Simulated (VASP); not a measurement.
# AlNi: electric field gradients, 5 variants

AlNi, C2/m (no. 12), 2 atoms in the cell. PBE, electric field gradients; PAW potentials Ni, Al (PBE set).

| Cell | Vzz of Al (V/Å²) | Vzz of Ni (V/Å²) |
|---|---|---|
| as given | -19.00 | 24.20 |
| last atom moved along z (Å) = 0.01 | -18.99 | 24.19 |
| last atom moved along z (Å) = 0.02 | -18.98 | 24.19 |
| last atom moved along z (Å) = 0.05 | -18.88 | 24.18 |
| last atom moved along z (Å) = 0.1 | -18.52 | 24.16 |

## Input of the first row

INCAR:
```
ALGO = Normal
EDIFF = 1E-7
ENCUT = 400
GGA = PE
ISMEAR = 1
ISPIN = 2
KPAR = 2
LASPH = True
LCHARG = False
LEFG = True
LMAXMIX = 4
LORBIT = 11
LREAL = False
LWAVE = False
MAGMOM = 1 0
NELM = 120
PREC = Accurate
QUAD_EFG = 162 146.6
SIGMA = 0.1
```

KPOINTS:
```
k-points
0
Gamma
  18 18 11
```

POSCAR:
```
AlNi
1.0
    2.3006810000     -1.3946800000      0.0000000000
    2.3006810000      1.3946800000      0.0000000000
   -1.3564510000      0.0000000000      3.8808380000
Ni Al
1 1
Direct
    0.5000000000      0.5000000000      0.5000000000
    0.0000000000      0.0000000000      0.0000000000
```

Commands:
```
cat potpaw_PBE.64/Ni/POTCAR potpaw_PBE.64/Al/POTCAR > POTCAR
mpirun -np 2 vasp_std > vasp.out
```

VASP 6.6.1 took 165 s on 2 cores (Intel Xeon Platinum 8375C @ 2.90GHz (Ice Lake)), a shared host.
